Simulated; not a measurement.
A trial cell of In3O, before relaxation:

```yaml
crystal:
  lattice:
    - [3.40000, 0.00000, 0.00000]
    - [-1.70000, 2.94449, 0.00000]
    - [0.00000, 0.00000, 8.15000]
  atoms:
    - { symbol: In, position: [0.66667, 0.33333, 0.84000] }
    - { symbol: In, position: [0.33333, 0.66667, 0.16000] }
    - { symbol: In, position: [0.00000, 0.00000, 0.50000] }
    - { symbol: O, position: [0.00000, 0.00000, 0.00000] }
```

Level of theory: DFT PBE, scalar-relativistic, plane waves, PAW. Cutoff 420 eV, Gaussian smearing, Γ-centred meshes. Cell and atoms relax first on a coarse mesh, the cell is then made exact in the group found at 0.06 to 0.08 Å, and last on a converged mesh; the steps can't lower the symmetry of their start. No spin polarisation.

A guess keeps its type if space group and coordination stay and the shape of the cell changes little (axis ratios within about 15 %, angles within 6°); the volume may change.

Question: Does this structure survive the relaxation?

Answer: It keeps its type. The symmetry stays P-3m1 (No. 164). The volume per atom grows by 7.4 %, from 20.4 to 21.9 Å³. The shortest distance goes from 2.36 Å (In–O) to 2.47 Å (In–O). The ratio c/a of the conventional cell changes by a factor of 1.14. Counting neighbours within 15 % of an atom's shortest distance, the start has In 3/12, O 6 and the end In 3/12, O 6.

The last run used a 12×12×4 mesh (in the run's order of axes) for its 4-atom cell and Gaussian smearing of 0.10 eV. An odd number of electrons in the primitive cell allows no gap without spin; a larger cell or a magnetic state could open one. A later test with randomly moved atoms led to a structure 83 meV/atom lower, so this end is a saddle point or a shallow minimum. Another cell of the same search, in Cm, lies 83 meV/atom lower, so this cell isn't the stable form at this level.

In counts of neighbours, a slash parts the counts of unlike sites.

Wall-clock times with 4 atoms in the input, where recorded: PBE single point (2 runs), 3.9 to 4.5 s each; PBE cell relaxation (3 runs), 6.6 s to 5.2 min each. They ran on one thread of Intel Xeon 6975P-C (Granite Rapids). Launch command: `dft run input.yaml --threads 1 --pin off --max-ram 2560MiB --backend cpu --events-out ev --progress --plain --runs-dir out`. The times give a sense of scale, and aren't a controlled comparison. The hosts were shared with other jobs. The program was a development build.
